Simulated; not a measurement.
**ThAs2 (UAs2 type): zero-pressure volume and bulk modulus with LDA**

One table from this session's results is given with a row withheld; the runs are named, their logs left out.

Program: an electronic-structure code. Level of theory: DFT LDA, scalar-relativistic, plane waves, PAW. These are calculated values, not measurements.

1 further run of the same task is left out (set aside as unsound or not needed).

**The structure to begin with**

Symmetry: P4/nmm, No. 129, tetragonal system. The conventional cell has a = 4.114 Å, b = 4.114 Å, c = 8.457 Å, α = 90.00°, β = 90.00°, γ = 90.00°. Around Th (site symmetry 4mm) lie 9 As at 2.98 to 3.15 Å. As (site symmetry 4mm) has 5 Th at 2.98 to 3.04 Å as nearest neighbours. Around As (site symmetry -4m2) lie 4 As at 2.91 Å and 4 Th at 3.15 Å.

Structure file:

```xyz
6
Lattice="4.1144 0.0000 0.0000 0.0000 4.1144 0.0000 0.0000 0.0000 8.4569" Properties=species:S:1:pos:R:3 pbc="T T T"
Th    2.0572    0.0000    2.3896
Th    0.0000    2.0572    6.0673
As    2.0572    0.0000    5.4247
As    0.0000    2.0572    3.0322
As    0.0000    0.0000    0.0000
As    2.0572    2.0572    0.0000
```

At PBE, an earlier run found 1.52 GPa for this cell of 23.860 Å³/atom (6×6×4 mesh), no gap.

The first run:

input.yaml

```yaml
crystal:
  lattice:
    - [4.1144257059, 0.0, 0.0]
    - [0.0, 4.1144257059, 0.0]
    - [0.0, 0.0, 8.456922314]
  atoms:
    - { symbol: Th, position: [0.5, 0.0, 0.2825669781] }
    - { symbol: Th, position: [0.0, 0.5, 0.7174330219] }
    - { symbol: As, position: [0.5, 0.0, 0.6414480293] }
    - { symbol: As, position: [0.0, 0.5, 0.3585519707] }
    - { symbol: As, position: [0.0, 0.0, 0.0] }
    - { symbol: As, position: [0.5, 0.5, 0.0] }
basis:
  ecutwfc: 420
  ecutrho_ratio: 4
kpoints:
  mp_grid: { grid: [6, 6, 4] }
hamiltonian:
  xc: lda
scf:
  occupations: { method: gaussian, width: 0.05 }
output:
  forces: true
  stress: true
  eigenvalues: true
relax:
  f_tol: 0.02
  max_steps: 40
  cell: { stress_tol: 0.2, fix: [volume] }
```

Run with:

```sh
dft run input.yaml --threads 8 --pin off --max-ram 12288MiB --backend cpu --events-out ev --progress --plain --runs-dir out
```

Among the steps run: At the given cell; Stepping to 23.232 Å³/atom; Stepping to 22.881 Å³/atom; Volume × 1.02 of the new zero; Volume × 1.04 of the new zero; Volume × 1.06 of the new zero; Volume × 1.08 of the new zero.

One of the session's tables, all rows but one given; the rest of the session is left out.

It belongs to the step «Energy and pressure against volume». 

```
volume (Å³/atom)  energy (meV/atom)  pressure (GPa)
          22.881               0.00           -0.03
          23.339                  ?               ?
          23.796              10.95           -3.72
          24.254              23.83           -5.31
          24.712              41.07           -6.75
```

Q: Estimate the row for volume (Å³/atom) = 23.339 from the others.

Worked estimate for «energy (meV/atom)». A straight line through the neighbours (22.881, 0.00) and (23.796, 10.95) gives 0.00 + (10.95 − 0.00) × (23.339 − 22.881) / (23.796 − 22.881) = 5.48; a parabola fitted to 3 rows on both sides gives 3.02.

**Answer.** energy (meV/atom): 2.86; pressure (GPa): -1.97. In «energy (meV/atom)» the line misses by +2.62 and the parabola by +0.16.

Wall time of the runs with 6 atoms in the input, where recorded: LDA fixed-volume relaxation (7 runs), 7 to 11 s each; PBE fixed-volume relaxation, 22 s. They ran on 8 threads of Arm Neoverse V2. Each time covers all that its run computed. The hosts were shared with other jobs. The program was a development build.
